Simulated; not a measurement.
# SnP: the cost of one run

Method: DFT PBE, scalar-relativistic, plane waves, PAW.

### Step 1. Starting point

It takes space group I4mm (No. 107, tetragonal). Conventional cell: a = 3.831 Å, b = 3.831 Å, c = 5.963 Å, α = 90.00°, β = 90.00°, γ = 90.00°. Sn (site symmetry 4mm) is surrounded by 5 P at 2.55 to 2.74 Å. P (site symmetry 4mm) has 5 Sn at 2.55 to 2.74 Å as nearest neighbours.

As a file:

```
Sn P
1.0
    -1.91550    1.91550    2.98150
     1.91550   -1.91550    2.98150
     1.91550    1.91550   -2.98150
Sn P
1 1
Direct
  0.00000 0.00000 0.00000
  0.42800 0.42800 0.00000
```

The cell is taken as given, not relaxed at this level.

### Step 2. The reference: the undisturbed cell on the scan's mesh

File input.yaml:

```yaml
crystal:
  lattice:
    - [-1.9155, 1.9155, 2.9815]
    - [1.9155, -1.9155, 2.9815]
    - [1.9155, 1.9155, -2.9815]
  atoms:
    - { symbol: Sn, position: [0.0, 0.0, 0.0] }
    - { symbol: P, position: [0.428, 0.428, 0.0] }
basis:
  ecutwfc: 420
kpoints:
  mp_grid: { grid: [18, 18, 18] }
hamiltonian:
  xc: pbe
scf:
  occupations: { method: gaussian, width: 0.15 }
output:
  forces: true
  stress: true
  eigenvalues: true
```

What time and memory should one allow on 1 thread of an x86-64 CPU, shared host?

About 17 s, with a peak of 0.66 GiB.
